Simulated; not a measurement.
**ZrB2 in the AlB2-type structure**

**The experiment.** The Crystallography Open Database holds a cell as deposited of hexagonal ZrB2 (space group P6/mmm), temperature not stated (1972): a, c = 3.165, 3.520 Å, 10.18 Å³/atom.

The computed numbers are results of PBE, scalar-relativistic (no spin polarisation) in a plane-wave PAW code at 420 eV, 12×12×10 k-mesh, Gaussian smearing of 0.05 eV. The datasets are the program's generated set soft_2.

```
Zr B
1.0
     3.17096    0.00000    0.00000
    -1.58548    2.74613    0.00000
     0.00000    0.00000    3.54279
Zr B
1 2
Cartesian
  0.0000 0.0000 0.0000
  0.0000 1.8308 1.7714
  1.5855 0.9154 1.7714
```

The start was a prototype's sites filled with these elements; the Crystallography Open Database holds the compound in this structure.

The geometry was relaxed with PBE and stays fixed; the gap of the first row includes a band path, the others are on their meshes. A negative pressure means that the level wants a smaller cell.

```
level    k-mesh  gap (eV)  P (GPa)  rough cost (core-min)
  PBE  12×12×10     metal      0.0                      –
```

**Question.** Give the gap and the pressure for r²SCAN (12×12×10, 500 eV).

**Answer.** Gap zero (metallic), pressure 0.0 GPa; cost about 15 core-seconds.

**Question.** What do the gap and the pressure become under LDA (12×12×10)?

**Answer.** Gap zero (metallic), pressure -9.5 GPa; cost roughly 5 core-seconds.

**Question.** And under PBE with spin–orbit coupling (12×12×10): gap, pressure?

**Answer.** Gap zero (metallic), pressure 0.0 GPa; cost about 40 core-seconds.

**Question.** Give the gap and the pressure for PBEsol (12×12×10).

**Answer.** Gap zero (metallic), pressure -4.8 GPa; cost roughly 5 core-seconds.

**Why the levels differ.**

To first order a pressure P at this geometry moves the equilibrium volume by ΔV/V ≈ P/B0, with B0 = 238 GPa from PBE's equation of state: PBEsol −4.85/237.8 = −2.0 %, about 10.1 Å³/atom; LDA −9.53/237.8 = −4.0 %, about 9.9 Å³/atom (from 10.28). These are estimates, not relaxations.

The database's cell has 10.18 Å³/atom; among these estimates PBE comes closest, with PBEsol about as close.

The pressures rise from LDA over PBEsol to PBE. The gradient terms favour an uneven density and so weaken the binding; PBEsol's are smaller than PBE's, and LDA has none.

**Against experiment.** PBE gives 3.171, 3.543 Å and 10.28 Å³/atom, +1.0 % in volume (+0.3 % in length) from the database's cell. PBE usually overestimates volumes by a few per cent.

Pressures are a third of the stress tensor's trace; costs are rough, on shared cores (Arm Neoverse N1).

ZrB2 is metallic at every level, as expected for this diboride. Formal electron transfer from zirconium gives the boron sheets a graphite-like electron count, but Zr 4d–B 2p hybridisation and dispersion between the layers keep the bands overlapping, so the metallicity doesn't hinge on the choice of functional.

The small excess in PBE's volume is uneven: c is overestimated proportionally more than a. This probably reflects the stiff covalent σ network within the boron sheets, which holds the in-plane length more tightly than the Zr–B bonds hold the layer spacing. The large bulk modulus fits a structure in which both kinds of bond resist compression.

Spin–orbit coupling leaves the pressure unchanged at the printed precision, which is plausible for a 4d metal whose broad bonding bands are only weakly rearranged by it. r²SCAN likewise supports PBE's volume, but a vanishing mean pressure can hide opposing stresses along a and c, so its preferred axial ratio remains open.
